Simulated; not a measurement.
# Si₅F (F-43m)

Computed with an electronic-structure code, DFT PBE, scalar-relativistic, plane waves, PAW.

Cutoff 420 eV; k points 10×10×10 on the computed 6-atom cell (Γ-centred); Gaussian smearing, width 0.10 eV; no spin polarisation.

The structure is relaxed at this level of theory with its symmetry kept, and needn't be the ground state of this composition.

```
CELL_PARAMETERS angstrom
0.00000 3.56312 3.56312
3.56312 0.00000 3.56312
3.56312 3.56312 0.00000
ATOMIC_POSITIONS crystal
Si 0.62587 0.62587 0.62587
Si 0.12238 0.62587 0.62587
Si 0.62587 0.62587 0.12238
Si 0.62587 0.12238 0.62587
Si 0.25000 0.25000 0.25000
F 0.00000 0.00000 0.00000
```

* Space group: F-43m (No. 216)
* Volume per atom: 15.08 Å³
* Formation energy from the elements' standard states (uncorrected): +0.236 eV/atom
* Kohn–Sham band gap: none (metal)
* Density of states at the Fermi level: 3.6 states/eV per cell
* Orbital (Löwdin) character within 0.5 eV of the Fermi level: Si 3p 72 %, Si 3s 15 %, F 2p 9 %, unprojected 4 %
* Bader charge by site (e): Si (4 in the cell) 0.09, Si (1 in the cell) 0.41, F (1 in the cell) -0.75

Another cell of Si5F relaxed alike, in Cmm2, lies 0.41 eV/atom lower, so this cell isn't the stable form at this level.

The cell was found from a structure generator's guess, not taken from experiment. Löwdin shares on free-atom orbitals overweight diffuse shells.

Wall-clock times with 6 atoms in the input, where recorded: PBE single point, 47 s; PBE cell relaxation (2 runs), 12 s to 3.2 min each. They ran on one thread of Intel Xeon Platinum 8488C (Sapphire Rapids). The times give a sense of scale, and aren't a controlled comparison. The hosts were shared with other jobs. The program was a development build.
